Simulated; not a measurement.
# LaS: input and output

input.yaml

```yaml
crystal:
  lattice:
    - [0.0, 2.997164, 2.997164]
    - [2.997164, 0.0, 2.997164]
    - [2.997164, 2.997164, 0.0]
  atoms:
    - { symbol: La, position: [0.5, 0.5, 0.5] }
    - { symbol: S, position: [0.0, 0.0, 0.0] }
  symmetry: { tolerance: 0.0003 }
kpoints:
  mp_grid: { grid: [10, 10, 10], shift: [0, 0, 0] }
  band_path:
    path:
      - [0.375, 0.375, 0.75]
      - [0.0, 0.0, 0.0]
      - [0.5, 0.5, 0.5]
      - [0.5, 0.25, 0.75]
      - [0.5, 0.0, 0.5]
    npoints: 13
magnetization:
  spin_polarized: false
scf:
  occupations: { method: gaussian, width: 0.143 }
  lower_state_search: "off"
  max_iter: 200
hamiltonian:
  pseudopotentials: { kind: paw }
  xc: pbe
basis:
  ecutwfc: 420
  fft_grid_basis: typed
output:
  forces: true
  stress: true
  eigenvalues: true
  bader: true
  populations: true
  elf: true
  write_potential: true
  volumetric_format: npy
  dos:
    e_range: [-12, 8]
    de: 0.05
    projected: { site_lists: { La: [La], S: [S] } }
checkpoint:
  read: saved_state
```

The saved state is an earlier solution for the same cell, perhaps on another mesh. 

Excerpt of what it printed:

```
SCF iter   1: F=—  Δρ=3.87e-4  dr2=7.11e-5
SCF iter   2: F=—  Δρ=1.83e-4  dr2=1.04e-5
SCF iter   3: F=—  Δρ=3.89e-5  dr2=3.95e-7
SCF iter   4: F=-7156.4656 eV  Δρ=7.32e-6  dr2=2.34e-8
Free energy (F): -7156.4656 eV
Harris-Foulkes:  -7156.4656 eV  (|F-HF|=2.03e-8)
Internal energy: -7156.4516 eV  (E = F + TS)
E sigma→0 (E₀):  -7156.4586 eV
Entropy (-TS):   -0.0140 eV (-7.013 meV/atom)
Fermi energy:    10.9050 eV
--- Per-component energies (eV) ---
  E_band       = -36.5823
  E_kinetic    = 298.1377
  E_local      = -420.9226  (includes V_loc(G=0)·N_el)
  E_nonlocal   = 124.8113
  E_hartree    = 133.1282
  E_xc         = -236.5939
  E_vxc        = -235.2648  (∫ρ·V_xc dr)
  E_paw        = -6017.6556  (= ΣΔE_a)
  E_vpaw       = -69.5995  (= ΣTr[D̂ρ^β])
  E_aug_tail   = 0.0000  (compensation charges beyond the density's cutoff)
  E_ewald      = -1037.3568
  E_smearing   = -0.0140  (= −TS)
--- Stress (GPa, compression-positive) ---
       -3.9524       0.0000       0.0000
        0.0000      -3.9524       0.0000
        0.0000       0.0000      -3.9524
  P = ⅓ Tr σ = -3.9524 GPa (-39.524 kbar)
--- Löwdin populations: 2 sites ---
  site symbol       q [e]
     0     La     10.6988
     1      S      6.2438
  spilling = 0.0034 (of n_electrons = 17.0000)
--- Bader charges: 2 sites ---
  site symbol  charge [e]  shift [e]
     0     La      1.5246     0.0000
     1      S     -1.5246     0.0000
```

Total energies depend on the potentials used, so only differences within one code and one set of settings carry meaning.

Origin: a known structure type with other elements, at an estimated volume, so it need not be a known compound. Caveats: many states at the Fermi level without spin polarisation, so a magnetic state may lie lower; f levels without a U or exact exchange are poorly placed.

Cost: the run behind this (2 atoms in its input) took 8.2 s on one thread (processor not recorded). The program was a development build.
